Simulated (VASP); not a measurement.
# SiO₂, band structure: which settings are enough?

SiO₂, P4_2/mnm (no. 136), 6 atoms in the cell. PBEsol; PAW potentials Si, O (PBE set). VASP 6.6.1.

Wanted: band energies at the path's corners within 0.1 eV; gap on the path within 0.05 eV.

What the run is for: bands; Route: KPOINTS_OPT.

Band energies at the path's corners: the two highest filled and two next bands alone, counted from the valence top.

POSCAR:
```
SiO2
1.0
    4.2331690000      0.0000000000      0.0000000000
    0.0000000000      4.2331690000      0.0000000000
    0.0000000000      0.0000000000      2.6934950000
Si O
2 4
Direct
    0.0000000000      0.0000000000      0.0000000000
    0.5000000000      0.5000000000      0.5000000000
    0.8068390000      0.1931610000      0.5000000000
    0.3068390000      0.3068390000      0.0000000000
    0.1931610000      0.8068390000      0.5000000000
    0.6931610000      0.6931610000      0.0000000000
```

The series start from Plane-wave cutoff (eV): 460; k-point mesh: 4 × 4 × 7; k points a path segment: 12; Bands in all (NBANDS): 32; Aspherical gradient terms in the spheres (LASPH): yes; Electronic threshold (eV): 1e-6. Each series keeps the choices made before it, and each single choice may use up half of a tolerance.

## Plane-wave cutoff (eV)

| Plane-wave cutoff (eV) | Band energies at the path's corners, largest deviation (eV) | Gap on the path (eV) | Time (s) |
|---|---|---|---|
| 320 | 0.06 | 4.930 | 36 |
| 400 | 0.01 | 4.980 | 47 |
| 460 | 0.00 | 4.988 | 62 |
| 520 | 0.00 | 4.987 | 45 |
| 640 (reference) | 0.00 | 4.989 | 66 |

Chosen: 400, the loosest value from which every tighter one stays within half of the tolerance.

## k-point mesh

| k-point mesh | Band energies at the path's corners, largest deviation (eV) | Gap on the path (eV) |
|---|---|---|
| 2 × 2 × 3 | 0.02 | 4.969 |
| 2 × 2 × 4 | 0.01 | 4.976 |
| 3 × 3 × 4 | 0.00 | 4.978 |
| 4 × 4 × 5 | 0.00 | 4.980 |
| 4 × 4 × 7 | 0.00 | 4.980 |
| 5 × 5 × 8 | 0.00 | 4.980 |
| 7 × 7 × 10 | 0.00 | 4.980 |
| 8 × 8 × 13 (reference) | 0.00 | 4.980 |

Chosen: 2 × 2 × 3.

## k points a path segment

| k points a path segment | Band energies at the path's corners, largest deviation (eV) | Gap on the path (eV) | Time (s) |
|---|---|---|---|
| 5 | 0.00 | 4.969 | 15 |
| 8 | 0.00 | 4.969 | 19 |
| 12 | 0.00 | 4.969 | 28 |
| 20 | 0.00 | 4.969 | 53 |
| 32 (reference) | 0.00 | 4.969 | 67 |

Chosen: 5.

## Bands in all (NBANDS)

| Bands in all (NBANDS) | Band energies at the path's corners, largest deviation (eV) | Gap on the path (eV) | Time (s) |
|---|---|---|---|
| 18 | 0.01 | 4.969 | 8.5 |
| 19 | 0.01 | 4.969 | 8.5 |
| 20 | 0.00 | 4.969 | 9.1 |
| 22 | 0.00 | 4.969 | 11 |
| 32 | 0.00 | 4.969 | 15 |
| 42 (reference) | 0.00 | 4.969 | 18 |

Chosen: 18.

## Aspherical gradient terms in the spheres (LASPH)

| Aspherical gradient terms in the spheres (LASPH) | Band energies at the path's corners, largest deviation (eV) | Gap on the path (eV) | Time (s) |
|---|---|---|---|
| yes | 0.00 | 4.969 | 8.5 |
| no | 0.01 | 4.959 | 8.1 |

Chosen: yes; no other choice that stays within half of the tolerance saves 30 % of the time.

## Electronic threshold (eV)

| Electronic threshold (eV) | Band energies at the path's corners, largest deviation (eV) | Gap on the path (eV) | Time (s) |
|---|---|---|---|
| 0.001 | 0.10 | 4.965 | 8.0 |
| 0.0001 | 0.02 | 4.970 | 9.0 |
| 1e-5 | 0.03 | 4.970 | 8.7 |
| 1e-6 | 0.01 | 4.969 | 8.5 |
| 1e-7 (reference) | 0.00 | 4.969 | 10 |

Chosen: 0.0001.

## All choices together

| Input | Band energies at the path's corners, largest deviation (eV) | Gap on the path (eV) | Time (s) |
|---|---|---|---|
| the program's defaults (naive) | 0.02 | 4.970 | 18 |
| chosen settings | 0.02 | 4.970 | 9.0 |
| reference settings throughout | 0.00 | 4.989 | 266 |

The tolerance is met.

## The input

INCAR:
```
SYSTEM = SiO2
GGA = PS
ISMEAR = 0
SIGMA = 0.03
LWAVE = .False.
LCHARG = .False.
NBANDS = 18
PREC = Accurate
LASPH = .True.
LREAL = .False.
ALGO = Normal
EDIFF = 1E-4
NELM = 120
GGA_COMPAT = .False.
ENCUT = 400
EFERMI = MIDGAP
```

KPOINTS:
```
Automatic mesh
0
Gamma
  2 2 3
  0 0 0
```

KPOINTS_OPT:
```
path GXMGZRAZ,XR,MA
5
line-mode
reciprocal
 0.0000000000  0.0000000000  0.0000000000  G
 0.0000000000  0.5000000000  0.0000000000  X

 0.0000000000  0.5000000000  0.0000000000  X
 0.5000000000  0.5000000000  0.0000000000  M

 0.5000000000  0.5000000000  0.0000000000  M
 0.0000000000  0.0000000000  0.0000000000  G

 0.0000000000  0.0000000000  0.0000000000  G
 0.0000000000  0.0000000000  0.5000000000  Z

 0.0000000000  0.0000000000  0.5000000000  Z
 0.0000000000  0.5000000000  0.5000000000  R

 0.0000000000  0.5000000000  0.5000000000  R
 0.5000000000  0.5000000000  0.5000000000  A

 0.5000000000  0.5000000000  0.5000000000  A
 0.0000000000  0.0000000000  0.5000000000  Z

 0.0000000000  0.5000000000  0.0000000000  X
 0.0000000000  0.5000000000  0.5000000000  R

 0.5000000000  0.5000000000  0.0000000000  M
 0.5000000000  0.5000000000  0.5000000000  A
```

Commands:
```
cat potpaw_PBE.64/Si/POTCAR potpaw_PBE.64/O/POTCAR > POTCAR
mpirun -np 1 vasp_std > vasp.out
```

The naive input happens to agree within the tolerance here, in 18 s.

Limits: PBEsol gaps are mostly well below measured ones; 5 points a segment give these numbers, but are too few to draw the bands.

The chosen input took VASP 6.6.1 9.0 s on 1 core (Intel Xeon 6975P-C (Granite Rapids)), a shared host.

## An input that fails: one k point for a small cell

It runs to its end, but against the unchanged starting input it is off by 0.56 eV in the band energies at the path's corners, 0.441 eV in the gap on the path.

k mesh: 4 × 4 × 7 becomes 1 × 1 × 1.

Changes against the starting input:
```
- NELM = 120
+ NELM = 91
```
